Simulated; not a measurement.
A 10-atom cell of Ba2TiSnO6 built on tetragonal BaTiO3 (relaxed group Pmm2) was relaxed with 3 functionals, cell and atoms free, the symmetry of the start kept (meshes: PBE 6×4×6, r2SCAN 6×4×6, PBEsol 6×4×6). The calculation is spin-unpolarised, and the structure need not be a phase that has been made.

The PBEsol result:
```cif
data_structure
_symmetry_space_group_name_H-M 'Pmm2'
_symmetry_Int_Tables_number 25
_cell_length_a 4.0485
_cell_length_b 8.0505
_cell_length_c 4.1003
_cell_angle_alpha 90.000
_cell_angle_beta 90.000
_cell_angle_gamma 90.000
_cell_volume 133.64
loop_
_atom_site_label
_atom_site_type_symbol
_atom_site_symmetry_multiplicity
_atom_site_Wyckoff_symbol
_atom_site_fract_x
_atom_site_fract_y
_atom_site_fract_z
_atom_site_occupancy
Ba1 Ba 2 h 0.50000 0.25674 0.42060 1
Sn1 Sn 1 a 0.00000 0.00000 0.92766 1
O1 O 1 c 0.50000 0.00000 0.92770 1
O2 O 2 g 0.00000 0.25920 0.93594 1
O3 O 1 a 0.00000 0.00000 0.42862 1
Ti1 Ti 1 b 0.00000 0.50000 0.89780 1
O4 O 1 d 0.50000 0.50000 0.93419 1
O5 O 1 b 0.00000 0.50000 0.45097 1
```

It is orthorhombic, Pmm2 (No. 25); conventional cell a = 4.049 Å, b = 8.051 Å, c = 4.100 Å, 13.36 Å³ an atom. Ba has 12 O at 2.80–2.93 Å; Sn has 6 O at 2.02–2.09 Å; O has 2 Sn at 2.02 Å and 4 Ba at 2.89–2.93 Å; O has 1 Ti at 1.94 Å and 1 Sn at 2.09 Å and 4 Ba at 2.84–2.93 Å; O has 2 Sn at 2.05 Å and 4 Ba at 2.89 Å; Ti has 6 O at 1.83–2.27 Å; O has 2 Ti at 2.03 Å and 4 Ba at 2.80–2.88 Å; O has 2 Ti at 1.83–2.27 Å and 4 Ba at 2.82 Å.

Q: Order the functionals by the relaxed volume, smallest first.
A. PBE
B. PBEsol
C. r2SCAN

A: B (13.36 Å³/atom), C (13.55 Å³/atom), A (13.94 Å³/atom).

Q: How does the cell change with PBE?

A: a = 4.098 Å, b = 8.141 Å, c = 4.179 Å; the volume differs by +4.3 % from PBEsol's. Ba is surrounded by 12 O at 2.83–2.98 Å; Sn is surrounded by 6 O at 2.05–2.11 Å; O is surrounded by 2 Sn at 2.05 Å and 4 Ba at 2.92–2.98 Å (further sites aren't listed).

Q: What lattice does r2SCAN give?

A: a = 4.064 Å, b = 8.084 Å, c = 4.125 Å; the volume differs by +1.4 % from PBEsol's. Around Ba lie 12 O at 2.81–2.94 Å; around Sn lie 6 O at 2.03–2.09 Å; around O lie 2 Sn at 2.03 Å and 4 Ba at 2.90–2.94 Å (further sites aren't listed).

Q: Held at the r2SCAN cell, what mean stress does PBE find, and does its sign point to its own minimum?

A: Yes. PBE +3.96 GPa, and its relaxed volume is +2.9 % from r2SCAN's. Compression counts positive, so a positive stress asks for a larger cell.

Wall time of the runs with 10 atoms in the input: PBE band structure, 27 s; PBEsol relaxation, 2.3 min; PBE relaxation, 2.4 min; r2SCAN relaxation, 2.9 min. They ran on 2 threads of AMD EPYC 7R13 (Zen 3). Launch command: `dft run input.yaml --threads 2 --pin off --max-ram 20275MiB --backend cpu --events-out ev --progress --plain --runs-dir out`. This isn't a like-for-like benchmark. The hosts were shared, and the program was a development build.
